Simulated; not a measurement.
An input:

```yaml
crystal:
  lattice:
    - [2.9887112133, 0.0, 0.0]
    - [-1.4943556066, 2.5882998353, 0.0]
    - [0.0, 0.0, 4.6399390237]
  atoms:
    - { symbol: Ge, position: [0.3333333333, 0.6666666667, 0.25] }
    - { symbol: Ge, position: [0.6666666667, 0.3333333333, 0.75] }
hamiltonian:
  xc: lda
  pseudopotentials:
    kind: paw
    paw:
      Ge: "pseudopotentials/Ge.paw"
basis:
  ecutwfc: 420
  fft_grid_basis: typed
kpoints:
  mp_grid: { grid: [20, 20, 11], shift: [0, 0, 0] }
magnetization:
  spin_polarized: false
scf:
  occupations: { method: fermi_dirac, width: 0.1 }
```

Output

```
Warning: the record states the generating functional pbe (its physics header spells it `PBE`), which answers neither for hamiltonian.xc's functional nor for the lda family's — results may be inconsistent (PPs are generated against a specific XC)
Engine: dft, x86_64-unknown-linux-gnu
Pseudopotentials: kind: paw
Pseudopotential: Ge, paw, valence charge 14, recommended cutoff 420 eV (normal) 
Functional definition: SPW92
  exchange = slater_x
  correlation = pw_c
Crystal: 2 atoms, lattice volume = 35.893 Å³
Basis set: ecut = 420 eV, 687 PW (Γ)
Bands: 18, of which v1, the nominal top of the filled ones, is band 14 counted from 1 (13 counted from 0)
Symmetry: 24 space group operations
Space group: P63/mmc (ITA 194), of the structure as read, at distance tolerance 3.3e-5 Å
k-points: 264 of 4400
Non-local potential: Ge, projectors of the file, l = 0: 2, l = 1: 2, l = 2: 3, l = 3: 1
PAW form: soft (Blöchl's): semilocal exchange-correlation on the pseudo side does not see the compensation charge
PAW frozen core: Ge, regenerated for the run's functional, and the local potential with it (the file was generated under x = pbe(κ = 0.804, μ = 0.2195149727645171), c = pbe(β = 0.06672455060314922))
PAW one-centre angular grid: Ge, 590 points (default); XC on 64 Gauss nodes
Initial density: superposition of atomic densities (neutral atoms: chi_scale 0, normalization atom), corrected by the library's trained network
Initial wavefunctions: pseudopotential atomic-orbital guess
Functional: x = slater, c = lda
SCF iter   1: F=—  HF=-8430.826958 eV  |F-HF|=—  |Δ(HF+E_count)|=         —  Δρ=5.44e-3  dr2=5.58e-3  ethr=1.77e-3  ⟨swp⟩=4.9  Hψ=19274  notcnv=0
SCF iter   2: F=—  HF=-8430.824638 eV  |F-HF|=—  |Δ(HF+E_count)|=   2.32e-3  Δρ=3.02e-3  dr2=2.61e-3  ethr=1.99e-5  ⟨swp⟩=2.3  Hψ=10445  notcnv=0
SCF iter   3: F=—  HF=-8430.823797 eV  |F-HF|=—  |Δ(HF+E_count)|=   8.41e-4  Δρ=8.78e-4  dr2=1.04e-4  ethr=9.31e-6  ⟨swp⟩=3.0  Hψ=8488  notcnv=0
SCF iter   4: F=—  HF=-8430.823666 eV  |F-HF|=—  |Δ(HF+E_count)|=   1.30e-4  Δρ=8.94e-5  dr2=1.13e-6  ethr=3.71e-7  ⟨swp⟩=2.0  Hψ=7924  notcnv=0
SCF iter   5: F=—  HF=-8430.823666 eV  |F-HF|=—  |Δ(HF+E_count)|=   5.07e-7  Δρ=1.43e-5  dr2=4.03e-8  ethr=4.03e-9  ⟨swp⟩=2.0  Hψ=8310  notcnv=0
SCF iter   6: F=-8430.823666 eV  HF=-8430.823666 eV  |F-HF|=4.00e-11  |Δ(HF+E_count)|=   7.03e-9  Δρ=8.48e-7  dr2=8.42e-11  ethr=1.44e-10  ⟨swp⟩=1.0  Hψ=14246  notcnv=0
SCF 1 converged in 6 iterations: F = -8430.823666 eV  dr2 = 8.42e-11
SCF converged after 6 iterations
Free energy (F): -8430.823666 eV
Harris-Foulkes:  -8430.823666 eV  (|F-HF|=4.00e-11)
Internal energy: -8430.793736 eV  (E = F + TS)
E sigma→0 (E₀):  -8430.808701 eV
Entropy (-TS):   -0.029930 eV (-14.965 meV/atom)
Fermi energy:    11.552268 eV
--- Per-component energies (eV) ---
  E_band       = -216.493672
  E_kinetic    = 223.099876
  E_local      = -4185.595556  (includes V_loc(G=0)·N_el)
  E_nonlocal   = 836.049807
  E_hartree    = 1830.532542
  E_xc         = -151.592526
  E_vxc        = -131.537859  (∫ρ·V_xc dr)
  E_paw        = -3874.814059  (= ΣΔE_a)
  E_vpaw       = -619.575776  (= ΣTr[D̂ρ^β])
  E_aug_tail   = 0.000499  (compensation charges beyond the density's cutoff)
  E_ewald      = -3112.290971
  E_core_change = 3.816652  (= ΣΔE_core)
  E_smearing   = -0.029930  (= −TS)
  E_closure    = -0.000000  (closes the sum)
  Σ components = -8430.823666   (vs F -8430.823666, Δ=0.00e0)
```

Run time: the run behind this (2 atoms in its input) took 1.4 s of wall time on 2 threads of AMD EPYC 9R45 (Zen 5). The host was shared, and the program was a development build.
